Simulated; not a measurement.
## BaBiO3: Quadrupolar parameters

The cell is a COD entry whose atoms were relaxed with PBE, the cell held.

```yaml
crystal:
  lattice:
    - [5.31028, -3.06610, 0.00000]
    - [5.31028, 3.06610, 0.00000]
    - [-3.58183, 0.00000, 5.04236]
  atoms:
    - { symbol: Ba, position: [0.24928, 0.24928, 0.74106] }
    - { symbol: Ba, position: [0.75072, 0.75072, 0.25894] }
    - { symbol: Bi, position: [0.00000, 0.00000, 0.00000] }
    - { symbol: Bi, position: [0.50000, 0.50000, 0.50000] }
    - { symbol: O, position: [0.25930, 0.25930, 0.17855] }
    - { symbol: O, position: [0.74070, 0.74070, 0.82145] }
    - { symbol: O, position: [0.69866, 0.21143, 0.69488] }
    - { symbol: O, position: [0.78857, 0.30134, 0.30512] }
    - { symbol: O, position: [0.30134, 0.78857, 0.30512] }
    - { symbol: O, position: [0.21143, 0.69866, 0.69488] }
```

Sites (sets of like atoms) are named by element and the number of their first atom in this list.

Computed with an electronic-structure code: DFT, LDA, plane waves and PAW, scalar-relativistic, 420 eV cutoff, Γ-centred 9×9×9 k-points, Fermi–Dirac smearing 0.05 eV.

V_zz is the principal component of the electric field gradient with the largest magnitude, η = (V_xx − V_yy)/V_zz and C_Q = eQV_zz/h. Directions are in the Cartesian axes of the cell vectors above, for the atom listed; none is given where the gradient is under 0.02 or η is above 0.95.

Question: Which values are expected at the nuclei?

Answer: 

```tsv
site	first atom	first shell	V_zz (10²¹ V/m²)	η	direction of V_zz (x, y, z)
Ba	1	5 O at 2.65–2.79 Å; also 2 O at 3.12 Å	-7.49	0.61	-0.54 0.00 0.84
Bi3	3	6 O at 2.28–2.30 Å	-1.96	0.30	0.02 0.00 1.00
Bi4	4	6 O at 2.14–2.15 Å	-1.63	0.03	1.00 0.00 -0.04
O5	5	2 Bi at 2.15–2.30 Å, 1 Ba at 2.65 Å; also 2 Ba at 3.12 Å	10.67	0.06	0.75 0.00 0.66
O7	7	2 Bi at 2.14–2.28 Å, angle 160°; also 2 Ba at 2.77–2.79 Å	10.59	0.02	0.49 0.68 -0.54
```

At Ba V_zz points along its shortest bond, to O (within 1°). At O5 V_zz points along its shortest bond, to Bi (within 8°). At O7 V_zz points along the line of its two bonds (within 6°).

Spin–orbit coupling is left out, which by the program's warning shifts gradients at and beside heavy atoms such as Bi by some per cent, and by up to a factor of two. With a gap of 0.14 eV under a smearing of 0.05 eV the band edges are partly filled, so small gradients can hang on the smearing and the k-mesh.

Timing: the run behind this (10 atoms in its input) took 13 s on 4 threads of AMD EPYC 9R45 (Zen 5), with a peak memory of 1.5 GiB. Command: `dft run input.yaml --threads 4 --pin off --max-ram 8192MiB --backend cpu --events-out ev --progress --plain --runs-dir out`. The host was shared with other jobs. The program was a development build.
